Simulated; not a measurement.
Theory: DFT PBE, scalar-relativistic, plane waves, PAW. Settings: cutoff 420 eV, Γ-centred meshes spaced at most about 0.3 Å⁻¹ (2π included), Gaussian smearing. No spin polarisation in the final relaxations.

Temperature and zero-point effects are left out.

Compare these two cells of BeH2, each relaxed at this level.

1. Space group I4/mcm (No. 140), tetragonal, a = 8.702 Å, c = 7.482 Å. Be has 4 H at 1.41–1.42 Å; H on a site of symmetry 2 has 2 Be at 1.41 Å; H on a site of symmetry m2m has 2 Be at 1.41 Å; H on a site of symmetry 2/m has 2 Be at 1.42 Å.

2. Space group I-4 (No. 82), tetragonal, a = 8.055 Å, c = 6.803 Å. Be on its first site has 4 H at 1.41–1.43 Å; Be on its second site has 4 H at 1.42–1.44 Å; H on its first site is surrounded by 2 Be at 1.41–1.42 Å; around H on its second site lie 2 Be at 1.42–1.43 Å; around H on its third site lie 2 Be at 1.42–1.43 Å; 1 more site not described.

**Question.** Which is lower in energy, and by how much?

**Answer.** Cell 2 is lower, by 27 meV/atom. Cell 1 has space group I4/mcm (No. 140), 11.8 Å³/atom and a gap of 6.00 eV on its mesh; cell 2 has space group I-4 (No. 82), 9.2 Å³/atom and a gap of 5.98 eV. The denser one is the lower, and pressure would at first widen the difference. Both come from invented guesses. The part of the Crystallography Open Database at hand lists BeH2 in space group No. 72, which no cell shown has.

Kohn–Sham gaps at this level usually fall short of measured ones. With hydrogen, zero-point motion can shift such differences by 10 meV/atom or more. Cells relaxed within their symmetry can be saddle points. The I-4 cell of BeH2 came from shaking the I4/mcm one.

Run times: of two of the runs behind this (PBE cell relaxation; inputs of 24 atoms), the shorter needed 19 s of wall time and the longer 1.7 min, on one thread of Arm Neoverse V2. Launch command: `dft run input.yaml --threads 1 --pin off --max-ram 2560MiB --backend cpu --events-out ev --progress --plain --runs-dir out`. The hosts were shared, and the program was a development build.
